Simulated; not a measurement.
Computed with an electronic-structure code, DFT PBE, scalar-relativistic, plane waves, PAW. Several structures of Sn3As from a search were relaxed, and the powder pattern of one of them was computed from 10° to 70° in 2θ (λ = 1.5406 Å).

Cu Kα1 powder pattern (kinematic, no thermal factors).
```csv
2θ (°),relative intensity
25.74,6
28.14,77
33.95,5
34.41,100
43.09,16
45.39,43
45.82,10
53.30,9
54.27,12
57.88,6
58.18,21
64.37,5
64.71,5
66.47,20
```

Problem. Which structure gives it?
A. Space group Im-3m (No. 229), cubic, a = 6.007 Å. Sn has 2 As at 3.00 Å and 4 Sn at 3.00 Å; As has 6 Sn at 3.00 Å.
B. Space group R-3c (No. 167), trigonal, a = 7.047 Å, c = 15.344 Å. Around Sn lie 2 As at 2.90 Å, 4 Sn at 3.28–3.29 Å and 4 Sn at 3.65 Å; As has 6 Sn at 2.90 Å.
C. Space group P-3m1 (No. 164), trigonal, a = 3.993 Å, c = 7.915 Å. Around Sn on a site of symmetry 3m lie 3 As at 2.89 Å and 3 Sn at 3.20 Å; Sn on a site of symmetry -3m is surrounded by 6 Sn at 3.20 Å, 2 As at 3.96 Å and 6 Sn at 3.99 Å; As is surrounded by 6 Sn at 2.89 Å and 2 Sn at 3.96 Å.
D. Space group R-3m (No. 166), trigonal, a = 4.094 Å, c = 22.430 Å. Sn on a site of symmetry 3m is surrounded by 3 As at 2.90 Å and 3 Sn at 3.14 Å; Sn on a site of symmetry -3m has 6 Sn at 3.14 Å; As is surrounded by 6 Sn at 2.90 Å.

Solution. C. Its strongest line, at 2θ = 34.41°, has d = λ/(2 sin θ) = 2.604 Å and is the (1 0 2) reflection of the conventional P-3m1 cell with a = 3.993 Å, c = 7.915 Å. The others have their strongest lines at 29.7° (Im-3m); 29.8° (R-3m); 30.8° (R-3c). In energy it lies 34 meV/atom above the lowest of those shown.

These are computed cells and needn't be stable.

Cost: 4 of the runs behind this (PBE cell relaxation; inputs of 4 to 8 atoms) needed 69 s to 13 min of wall time each, on one thread of Intel Xeon at 2.5 GHz (Skylake/Cascade Lake). Launch command: `dft run input.yaml --threads 1 --pin off --max-ram 2560MiB --backend cpu --events-out ev --progress --plain --runs-dir out`. The hosts were shared with other jobs. The program was a development build.
